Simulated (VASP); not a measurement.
# Results of a VASP single-point calculation on RbCl (strained rocksalt)

POSCAR

```
Rb Cl
 1.0000000000000000
     0.0000000000000000    3.3058128186000002    3.2892837545000000
     3.3058128186000002    0.0000000000000000    3.2892837545000000
     3.3058128186000002    3.3058128186000002    0.0000000000000000
 Rb  Cl
   1   1
Cartesian
  0.0000000000000000  0.0000000000000000  0.0000000000000000
  3.3058128185999998  3.3058128185999998  3.2892837545000000
```

```yaml
gap_between_bands_v_and_c: 5.57 eV
least_direct_gap: 5.57 eV
```

Band v is the last that the valence electrons fill when counted band by band, and c is the next. Levels in eV from the top of v:

```tsv
point	v−1	v	c	c+1
Γ	-0.01	0.00	5.57	8.59
X	-0.11	-0.10	6.67	8.86
K	-0.28	-0.22	7.40	9.19
L	-0.33	-0.33	8.19	8.50
W	-0.25	-0.24	8.13	8.15
```

**Question.** Which of these levels of theory gave these results?
A. PBE0
B. LDA
C. PBE
D. HSE06
E. PBEsol
F. r²SCAN
G. PBE with spin–orbit coupling

**Answer.** F.

The INCAR was:

```
PREC = Accurate
NBANDS = 15
IBRION = -1
LASPH = .TRUE.
LWAVE = .FALSE.
LREAL = .FALSE.
NSW = 0
LCHARG = .FALSE.
NELM = 120
ALGO = Normal
METAGGA = R2SCAN
SIGMA = 0.01
EDIFF = 1E-7
ISMEAR = 0
ENCUT = 520
ISIF = 2
```

Timing: the r2SCAN single point behind this (2 atoms in its input) took 84 s of wall time on one MPI rank of Intel Xeon Platinum 8488C. The command was `mpirun -np 1 vasp_std`. The host was shared with other jobs.
